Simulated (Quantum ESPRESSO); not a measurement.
# Simulated XPS, UPS and emission spectra of KZnF3

Wanted: projected DOS of KZnF3, weighted into photoemission and X-ray emission spectra, at several levels of theory.

Program: Quantum ESPRESSO 7.5. Level of theory: DFT, PBE, plane waves, ultrasoft GBRV pseudopotentials, scalar-relativistic, in the first sound run; inputs show where later runs differ. Results are calculated unless marked as measured.

## (1) The structure

Symmetry: Pm-3m, No. 221, cubic system. Conventional cell: a = 4.050 Å, b = 4.050 Å, c = 4.050 Å, α = 90.00°, β = 90.00°, γ = 90.00°. Nearest to Zn lie 6 F at 2.02 Å. Nearest to K lie 12 F at 2.86 Å. Nearest to F lie 2 Zn at 2.02 Å and 4 K at 2.86 Å. Farther neighbours and most contacts between anions are not listed.

## (2) The base run: self-consistent run

First the self-consistent run; potential, DOS and bands follow from it in later steps.

scf.in

```
&control
  calculation = 'scf'
  prefix = 'pes'
  outdir = './tmp'
  pseudo_dir = './pp'
  tprnfor = .true.
  tstress = .true.
/
&system
  ibrav = 0
  nat = 5
  ntyp = 3
  ecutwfc = 40.0
  ecutrho = 200.0
  occupations = 'smearing'
  nbnd = 39
  smearing = 'fd'
  degauss = 0.00147
/
&electrons
  conv_thr = 3e-08
  mixing_beta = 0.5
  electron_maxstep = 120
/
ATOMIC_SPECIES
Zn 65.3800 zn_pbe_v1.uspp.F.UPF
K 39.0983 k_pbe_v1.4.uspp.F.UPF
F 18.9984 f_pbe_v1.4.uspp.F.UPF
CELL_PARAMETERS angstrom
 4.050000000 0.000000000 0.000000000
 0.000000000 4.050000000 0.000000000
 0.000000000 0.000000000 4.050000000
ATOMIC_POSITIONS crystal
Zn 0.500000000 0.500000000 0.500000000
K 0.000000000 0.000000000 0.000000000
F 0.500000000 0.000000000 0.500000000
F 0.000000000 0.500000000 0.500000000
F 0.500000000 0.500000000 0.000000000
K_POINTS automatic
6 6 6 0 0 0
```

Command:

```bash
OMP_NUM_THREADS=1 mpirun -n 4 pw.x -nk 4 -in scf.in > scf.out
```

The log of the run:

```text
Program PWSCF v.7.5 starts

     This program is part of the open-source Quantum ESPRESSO suite
     for quantum simulation of materials; please cite
         "P. Giannozzi et al., J. Phys.:Condens. Matter 21 395502 (2009);
         "P. Giannozzi et al., J. Phys.:Condens. Matter 29 465901 (2017);
         "P. Giannozzi et al., J. Chem. Phys. 152 154105 (2020);
          URL
     in publications or presentations arising from this work. More details at

     Parallel version (MPI & OpenMP), running on       4 processor cores
     Number of MPI processes:                 4
     Threads/MPI process:                     1

     MPI processes distributed on     1 nodes
     41975 MiB available memory on the printing compute node when the environment starts

     Current dimensions of program PWSCF are:
     Max number of different atomic species (ntypx) = 10
     Max number of k-points (npk) =  40000
     Max angular momentum in pseudopotentials (lmaxx) =  4
     Message from routine setup:
     using ibrav=0 with symmetry is DISCOURAGED, use correct ibrav instead

     K-points division:     npool     =       4
     Subspace diagonalization in iterative solution of the eigenvalue problem:
     a serial algorithm will be used

     G-vector sticks info
     --------------------
     sticks:   dense  smooth     PW     G-vecs:    dense   smooth      PW
     Sum         941     749    233                21367    15419    2601

     Using Slab Decomposition

     bravais-lattice index     =            0
     lattice parameter (alat)  =       7.6534  a.u.
     unit-cell volume          =     448.2927 (a.u.)^3
     number of atoms/cell      =            5
     number of atomic types    =            3
     number of electrons       =        50.00
     number of Kohn-Sham states=           39
     kinetic-energy cutoff     =      40.0000  Ry
     charge density cutoff     =     200.0000  Ry
     scf convergence threshold =      3.0E-08
     mixing beta               =       0.5000
     number of iterations used =            8  plain     mixing
     Exchange-correlation=  SLA  PW   PBX  PBC
                           (   1   4   3   4   0   0   0)

     celldm(1)=   7.653391  celldm(2)=   0.000000  celldm(3)=   0.000000
     celldm(4)=   0.000000  celldm(5)=   0.000000  celldm(6)=   0.000000

     crystal axes: (cart. coord. in units of alat)
               a(1) = (   1.000000   0.000000   0.000000 )
               a(2) = (   0.000000   1.000000   0.000000 )
               a(3) = (   0.000000   0.000000   1.000000 )

     reciprocal axes: (cart. coord. in units 2 pi/alat)
               b(1) = (  1.000000  0.000000  0.000000 )
               b(2) = (  0.000000  1.000000  0.000000 )
               b(3) = (  0.000000  0.000000  1.000000 )

     PseudoPot. # 1 for Zn read from file:
     ./pp/zn_pbe_v1.uspp.F.UPF
     Pseudo is Ultrasoft, Zval = 20.0
     Generated by new atomic code, or converted to UPF format
     Using radial grid of  943 points,  6 beta functions with:
                l(1) =   0
                l(2) =   0
                l(3) =   1
                l(4) =   1
                l(5) =   2
                l(6) =   2
     Q(r) pseudized with  8 coefficients,  rinner =    1.100   1.100   1.100
                                                       1.100   1.100

     PseudoPot. # 2 for K  read from file:
     ./pp/k_pbe_v1.4.uspp.F.UPF
     Pseudo is Ultrasoft + core correction, Zval =  9.0
     Generated by new atomic code, or converted to UPF format
     Using radial grid of  841 points,  6 beta functions with:
                l(1) =   0
                l(2) =   0
                l(3) =   1
                l(4) =   1
                l(5) =   2
                l(6) =   2
     Q(r) pseudized with  6 coefficients,  rinner =    1.500   1.500   1.500
                                                       1.500   1.500

     PseudoPot. # 3 for F  read from file:
     ./pp/f_pbe_v1.4.uspp.F.UPF
     Pseudo is Ultrasoft, Zval =  7.0
     Generated by new atomic code, or converted to UPF format
     Using radial grid of  799 points,  4 beta functions with:
                l(1) =   0
                l(2) =   0
                l(3) =   1
                l(4) =   1
     Q(r) pseudized with  8 coefficients,  rinner =    0.950   0.950   0.950

     atomic species   valence    mass     pseudopotential
     Zn               20.00    65.38000     Zn( 1.00)
     K                 9.00    39.09830     K ( 1.00)
     F                 7.00    18.99840     F ( 1.00)

     48 Sym. Ops., with inversion, found

   Cartesian axes

     site n.     atom                  positions (alat units)
         1        Zn     tau(   1) = (   0.5000000   0.5000000   0.5000000  )
         2        K      tau(   2) = (   0.0000000   0.0000000   0.0000000  )
         3        F      tau(   3) = (   0.5000000   0.0000000   0.5000000  )
         4        F      tau(   4) = (   0.0000000   0.5000000   0.5000000  )
         5        F      tau(   5) = (   0.5000000   0.5000000   0.0000000  )

     number of k points=    20  Fermi-Dirac smearing, width (Ry)=  0.0015
                       cart. coord. in units 2pi/alat
        k(    1) = (   0.0000000   0.0000000   0.0000000), wk =   0.0092593
        k(    2) = (   0.0000000   0.0000000   0.1666667), wk =   0.0555556
        k(    3) = (   0.0000000   0.0000000   0.3333333), wk =   0.0555556
        k(    4) = (   0.0000000   0.0000000  -0.5000000), wk =   0.0277778
        k(    5) = (   0.0000000   0.1666667   0.1666667), wk =   0.1111111
        k(    6) = (   0.0000000   0.1666667   0.3333333), wk =   0.2222222
        k(    7) = (   0.0000000   0.1666667  -0.5000000), wk =   0.1111111
        k(    8) = (   0.0000000   0.3333333   0.3333333), wk =   0.1111111
        k(    9) = (   0.0000000   0.3333333  -0.5000000), wk =   0.1111111
        k(   10) = (   0.0000000  -0.5000000  -0.5000000), wk =   0.0277778
        k(   11) = (   0.1666667   0.1666667   0.1666667), wk =   0.0740741
        k(   12) = (   0.1666667   0.1666667   0.3333333), wk =   0.2222222
        k(   13) = (   0.1666667   0.1666667  -0.5000000), wk =   0.1111111
        k(   14) = (   0.1666667   0.3333333   0.3333333), wk =   0.2222222
        k(   15) = (   0.1666667   0.3333333  -0.5000000), wk =   0.2222222
        k(   16) = (   0.1666667  -0.5000000  -0.5000000), wk =   0.0555556
        k(   17) = (   0.3333333   0.3333333   0.3333333), wk =   0.0740741
        k(   18) = (   0.3333333   0.3333333  -0.5000000), wk =   0.1111111
        k(   19) = (   0.3333333  -0.5000000  -0.5000000), wk =   0.0555556
[...]
total energy              =    -664.84920237 Ry
     estimated scf accuracy    <       0.00019703 Ry

     iteration #  6     ecut=    40.00 Ry     beta= 0.50
     Davidson diagonalization with overlap
     ethr =  3.94E-07,  avg # of iterations =  3.0

     total cpu time spent up to now is        4.3 secs

     total energy              =    -664.84926654 Ry
     estimated scf accuracy    <       0.00007380 Ry

     iteration #  7     ecut=    40.00 Ry     beta= 0.50
     Davidson diagonalization with overlap
     ethr =  1.48E-07,  avg # of iterations =  2.0

     total cpu time spent up to now is        4.8 secs

     total energy              =    -664.84928299 Ry
     estimated scf accuracy    <       0.00000023 Ry

     iteration #  8     ecut=    40.00 Ry     beta= 0.50
     Davidson diagonalization with overlap
     ethr =  4.53E-10,  avg # of iterations =  4.2

     total cpu time spent up to now is        5.5 secs

     total energy              =    -664.84928319 Ry
     estimated scf accuracy    <       0.00000004 Ry

     iteration #  9     ecut=    40.00 Ry     beta= 0.50
     Davidson diagonalization with overlap
     ethr =  8.61E-11,  avg # of iterations =  2.2

     total cpu time spent up to now is        6.0 secs

     End of self-consistent calculation

          k = 0.0000 0.0000 0.0000 (  1935 PWs)   bands (ev):

  -117.5307 -71.7479 -71.7479 -71.7479 -22.2512 -16.7622 -16.1338 -16.1338
    -5.7301  -5.7301  -5.7301   0.6999   0.6999   0.6999   1.3596   1.3596
     1.3596   1.6889   1.6889   2.7767   2.7767   2.7767   2.9847   2.9847
     2.9847   8.6571  13.5579  13.5579  14.2651  15.8608  15.8608  15.8608
    18.9958  18.9958  18.9958  24.1146  24.1146  24.1146  24.7722

          k = 0.0000 0.0000 0.1667 (  1903 PWs)   bands (ev):

  -117.5307 -71.7479 -71.7479 -71.7479 -22.2457 -16.7297 -16.1639 -16.1321
    -5.7288  -5.7182  -5.7182   0.1832   0.7123   0.7123   1.2721   1.2721
     1.3607   1.6891   1.9822   2.7219   2.8090   2.8090   2.9681   3.0005
     3.0005   9.1943  13.7527  13.7804  14.5419  15.8767  15.8767  15.9310
    18.7649  19.1977  19.1977  23.1859  23.1859  23.5853  23.6622

          k = 0.0000 0.0000 0.3333 (  1924 PWs)   bands (ev):

  -117.5307 -71.7480 -71.7479 -71.7479 -22.2347 -16.6527 -16.2360 -16.1287
    -5.7280  -5.6961  -5.6961  -0.4529   0.7620   0.7620   1.0842   1.0842
     1.3627   1.6895   2.0345   2.6154   2.8206   2.8206   3.0731   3.0731
     3.1061  10.4673  13.6458  14.2504  15.6361  15.9008  15.9008  16.0828
    18.2943  19.7813  19.7813  21.7347  21.8423  21.8423  22.7296

          k = 0.0000 0.0000-0.5000 (  1936 PWs)   bands (ev):

  -117.5307 -71.7480 -71.7479 -71.7479 -22.2292 -16.6026 -16.2836 -16.1270
    -5.7276  -5.6849  -5.6849  -0.7002   0.8370   0.8370   0.9444   0.9444
     1.3638   1.6897   1.9719   2.5635   2.8130   2.8130   3.1188   3.1188
     3.2071  11.4250  13.1530  14.5011  15.9093  15.9093  16.1657  17.1246
    17.3477  20.6617  20.6617  20.7064  20.7064  20.8636  22.3584

          k = 0.0000 0.1667 0.1667 (  1909 PWs)   bands (ev):

[...]
18.3335  19.3452  19.5840  22.0284  22.1389  23.4030  24.3507

          k = 0.0000 0.1667 0.3333 (  1915 PWs)   bands (ev):

[...]
17.8570  19.6422  19.9137  20.6370  21.1312  22.2084  23.8948

          k = 0.0000 0.1667-0.5000 (  1920 PWs)   bands (ev):

[...]
17.3173  19.1419  19.7382  20.3005  20.9285  22.0053  23.4306

          k = 0.0000 0.3333 0.3333 (  1915 PWs)   bands (ev):

[...]
17.2858  18.9895  19.0296  20.4244  21.2073  21.2457  24.6502

          k = 0.0000 0.3333-0.5000 (  1912 PWs)   bands (ev):

[...]
17.3016  17.9188  18.6888  19.9525  21.0346  21.4765  24.7167

          k = 0.0000-0.5000-0.5000 (  1924 PWs)   bands (ev):

[...]
17.4928  17.5509  18.2599  19.9460  19.9460  21.8464  25.2094

          k = 0.1667 0.1667 0.1667 (  1905 PWs)   bands (ev):

[...]
18.6315  18.6315  20.0838  20.7507  22.8100  22.8100  24.1493

          k = 0.1667 0.1667 0.3333 (  1912 PWs)   bands (ev):

[...]
17.9102  19.3671  19.4090  20.1885  21.5738  22.1458  23.9562

          k = 0.1667 0.1667-0.5000 (  1918 PWs)   bands (ev):

[...]
17.3362  18.7812  19.3753  20.1801  20.5824  22.4225  23.7151

          k = 0.1667 0.3333 0.3333 (  1920 PWs)   bands (ev):

[...]
17.7419  18.2916  19.3803  19.9801  21.0394  21.4634  24.3467

          k = 0.1667 0.3333-0.5000 (  1910 PWs)   bands (ev):

[...]
17.3898  18.0082  18.9146  19.8586  20.4234  21.5082  24.5408

          k = 0.1667-0.5000-0.5000 (  1932 PWs)   bands (ev):

[...]
17.4423  17.4519  18.5604  19.8855  19.8855  21.1633  24.9302

          k = 0.3333 0.3333 0.3333 (  1926 PWs)   bands (ev):

[...]
17.9319  18.5780  18.5780  20.3332  20.3664  20.3664  24.7388

          k = 0.3333 0.3333-0.5000 (  1902 PWs)   bands (ev):

[...]
17.3944  18.2900  19.2617  19.4125  19.5379  20.5679  25.0466

          k = 0.3333-0.5000-0.5000 (  1920 PWs)   bands (ev):

  -117.5307 -71.7480 -71.7480 -71.7480 -22.2051 -16.3015 -16.2866 -16.2866
    -5.8663  -5.8663  -5.8303  -1.2640  -0.4798  -0.3189   0.4348   0.5671
     0.5671   2.8717   2.8720   2.8720   3.2278   3.2278   3.3484   4.3622
     4.8027  13.1612  13.5904  13.5904  15.3962  16.2069  17.2603  17.3437
    17.7723  17.7723  18.9351  19.5056  19.5056  19.6302  25.6855

          k =-0.5000-0.5000-0.5000 (  1904 PWs)   bands (ev):

  -117.5307 -71.7480 -71.7480 -71.7480 -22.2024 -16.2825 -16.2825 -16.2825
    -5.8892  -5.8892  -5.8892  -1.4188  -0.4787  -0.4787   0.4874   0.4874
     0.4874   2.9184   2.9184   2.9184   3.3529   3.3529   3.3529   4.8034
     4.8034  13.2885  13.2885  13.2885  15.0874  17.0997  17.2955  17.2955
    18.3333  18.3333  18.3333  19.0633  19.0633  19.0633  26.9962

     the Fermi energy is     6.8159 ev

!    total energy              =    -664.84928320 Ry
     estimated scf accuracy    <       0.00000002 Ry
     smearing contrib. (-TS)   =       0.00000000 Ry
     internal energy E=F+TS    =    -664.84928320 Ry

     The total energy is F=E-TS. E is the sum of the following terms:
     one-electron contribution =    -551.24293469 Ry
     hartree contribution      =     298.31847599 Ry
     xc contribution           =     -79.71163473 Ry
     ewald contribution        =    -332.21318977 Ry

     convergence has been achieved in   9 iterations

     Forces acting on atoms (cartesian axes, Ry/au):

     atom    1 type  1   force =     0.00000000    0.00000000    0.00000000
     atom    2 type  2   force =     0.00000000    0.00000000    0.00000000
     atom    3 type  3   force =     0.00000000    0.00000000    0.00000000
     atom    4 type  3   force =     0.00000000    0.00000000    0.00000000
     atom    5 type  3   force =     0.00000000    0.00000000    0.00000000

     Total force =     0.000000     Total SCF correction =     0.000000

     Computing stress (Cartesian axis) and pressure

          total   stress  (Ry/bohr**3)                   (kbar)     P=       39.52
   0.00026868   0.00000000   0.00000000           39.52        0.00        0.00
   0.00000000   0.00026868   0.00000000            0.00       39.52        0.00
   0.00000000   0.00000000   0.00026868            0.00        0.00       39.52

     XML data file, charge density, pseudopotentials, collected wavefunctions

     Called by init_run:

     Called by electrons:

     Called by c_bands:

     Called by *egterg:

     Called by h_psi:
                                        0.00s GPU  (     212 calls)

     General routines

     Parallel routines

=------------------------------------------------------------------------------=
   JOB DONE.
=------------------------------------------------------------------------------=
```

Run time: 7 s. Hardware: 4 MPI ranks of Arm Neoverse V1, shared host.

This step gave:

* free energy: -9045.7353 eV
* Fermi energy: 6.816 eV
* pressure: 3.952 GPa
* gap on the k-mesh: 3.854 eV

At this level the gap is 3.85 eV on the k-mesh of the self-consistent run, which can miss the band edges.

(Part 1 of 21 ends here.)

[Logs are printed without paths, hosts, clocks, repeated set-up lines and the standing remarks that a program may print on its own settings, such as how far it seeks lower states.]

[Hosts, paths, dates, database ids (printed as entryN), source tags and the programs' standing remarks are cut or masked in the printed files.]

[Maps of the electrostatic potential energy from the unnamed code leave out the sawtooth potential of an applied field or a dipole correction, so their vacuum need not be flat; work functions include it.]

[Peak lists hold at most the 14 tallest peaks of each spectrum; further lines can be left out.]
